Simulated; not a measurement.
Computed with DFT PBE, scalar-relativistic, plane waves, PAW. Cutoff 420 eV, Γ-centred meshes of about 0.25 Å⁻¹ or finer for metals and 0.3 Å⁻¹ for insulators (2π included), Gaussian smearing. No spin polarisation.

Temperature and zero-point effects are left out.

Two forms of Sn3S5 were relaxed alike.

A.

Space group P4/mmm (No. 123). a = 3.845 Å, b = 3.845 Å, c = 13.753 Å, α = 90.00°, β = 90.00°, γ = 90.00°
```csv
atom,site,symmetry,x,y,z
Sn,2h,4mm,0.5000,0.5000,0.2126
Sn,1b,4/mmm,0.0000,0.0000,0.5000
S,2g,4mm,0.0000,0.0000,0.1702
S,1a,4/mmm,0.0000,0.0000,0.0000
S,2h,4mm,0.5000,0.5000,0.3924
```

B.

Space group Pmmm (No. 47). a = 3.660 Å, b = 3.810 Å, c = 13.458 Å, α = 90.00°, β = 90.00°, γ = 90.00°
| atom | site | symmetry | x | y | z |
| --- | --- | --- | --- | --- | --- |
| Sn | 2s | mm2 | 0.5000 | 0.0000 | 0.8097 |
| Sn | 1h | mmm | 0.5000 | 0.5000 | 0.5000 |
| S | 1c | mmm | 0.0000 | 0.0000 | 0.5000 |
| S | 1a | mmm | 0.0000 | 0.0000 | 0.0000 |
| S | 1f | mmm | 0.5000 | 0.5000 | 0.0000 |
| S | 2r | mm2 | 0.0000 | 0.5000 | 0.7336 |

Question: Which form is favoured at zero pressure, and by what margin per atom?

Answer: A is lower, by 48 meV/atom. A has space group P4/mmm (No. 123), 25.4 Å³/atom and no gap on its mesh; B has space group Pmmm (No. 47), 23.5 Å³/atom and no gap. Counting S atoms around Sn (those within 1.25 times the shortest such distance or 1.15 times the sum of covalent radii; a plus sign parts nearer from farther groups; the shortest distance is added where it is long for a bond; a slash parts the counts of unlike sites), A has Sn 1+4/8 from 3.1 Å and B has Sn 4/4+4. A holds S–S units of three or more atoms (shortest 2.34 Å); in B the shortest S–S distance is 2.64 Å, near bonding range too. In A, around Sn on a site of symmetry 4mm lie 1 S at 2.47 Å and 4 S at 2.78 Å; Sn on a site of symmetry 4/mmm has 8 S at 3.10 Å; around S on a site of symmetry 4mm lie 1 S at 2.34 Å and 4 Sn at 2.78 Å; 2 more sites not described. In B, around Sn on a site of symmetry mm2 lie 4 S at 2.83 Å and 4 S at 3.15–3.19 Å; Sn on a site of symmetry mmm is surrounded by 4 S at 2.64 Å; S on a site of symmetry mmm has 4 Sn at 2.64 Å; 3 more sites not described. Both come from trial cells of a structure search, whose lowest cell (P1, 34.2 Å³/atom) lies 46 meV/atom below the lower of the two.

No dispersion correction is applied, so the spacing and binding between layers, chains or molecules are poorly described (Pmmm), and this can change margins and order among such cells. Cells relaxed within their symmetry can be saddle points. Some structure types and database cells were kept out of the candidates from the start, so a known form may be missing.

Timing: 3 of the runs behind this (PBE cell relaxation; inputs of 8 atoms) took 2.3 to 3.4 min of wall time each, on 1 to 4 threads of Intel Xeon Platinum 8259CL (Skylake/Cascade Lake). Launch command of the longest: `dft run input.yaml --threads 1 --pin off --max-ram 2560MiB --backend cpu --events-out ev --progress --plain --runs-dir out`. The hosts were shared, so the times are rough. The program was a development build.
